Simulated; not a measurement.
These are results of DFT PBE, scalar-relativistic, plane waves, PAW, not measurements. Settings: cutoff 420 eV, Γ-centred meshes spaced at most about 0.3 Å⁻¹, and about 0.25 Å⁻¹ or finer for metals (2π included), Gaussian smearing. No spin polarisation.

All energies are static (0 K, no zero-point motion).

Compare these two cells of Zn₂S, each relaxed at this level.

A.

```
CELL_PARAMETERS angstrom
3.66548 0.00000 0.00000
0.00000 3.66548 0.00000
0.00000 0.00000 12.79099
ATOMIC_POSITIONS crystal
Zn 0.50000 0.00000 0.88791
Zn 0.00000 0.50000 0.11209
Zn 0.50000 0.00000 0.54502
Zn 0.00000 0.50000 0.45498
Zn 0.50000 0.00000 0.34323
Zn 0.00000 0.50000 0.65677
S 0.00000 0.00000 0.00000
S 0.50000 0.50000 0.22490
S 0.50000 0.50000 0.77510
```

B.

```
CELL_PARAMETERS angstrom
2.65994 -2.63029 0.00000
2.65994 2.63029 0.00000
-1.52773 0.00000 12.75526
ATOMIC_POSITIONS crystal
Zn 0.01663 0.42042 0.89009
Zn 0.57958 0.98337 0.10991
Zn 0.87322 0.66502 0.52028
Zn 0.33498 0.12678 0.47972
Zn 0.14730 0.58779 0.33477
Zn 0.41221 0.85270 0.66523
S 0.04803 0.95197 0.00000
S 0.61311 0.51571 0.22065
S 0.48429 0.38689 0.77935
```

Problem. Which is lower in energy, and by how much?

Solution. B is lower, by 30 meV/atom. A has space group P-4m2 (No. 115), 19.1 Å³/atom and no gap on its mesh; B has space group C2 (No. 5), 19.8 Å³/atom and no gap. Counting S atoms around Zn (those within 1.25 times the shortest such distance or 1.15 times the sum of covalent radii, 1.27 where that leaves under three; the shortest distance is added where it exceeds 1.18 times the sum of covalent radii; a slash parts the counts of unlike sites), A has Zn 2/2 from 3.5 Å/4 and B has Zn 2/4/5 from 3.9 Å. The lower one is the more open, so pressure narrows the difference. Origin: A, invented; B, invented, then shaken at random and relaxed again.

The k mesh leaves some 4 meV/atom of noise in the energy of each metallic cell. Cells relaxed within their symmetry can be saddle points.
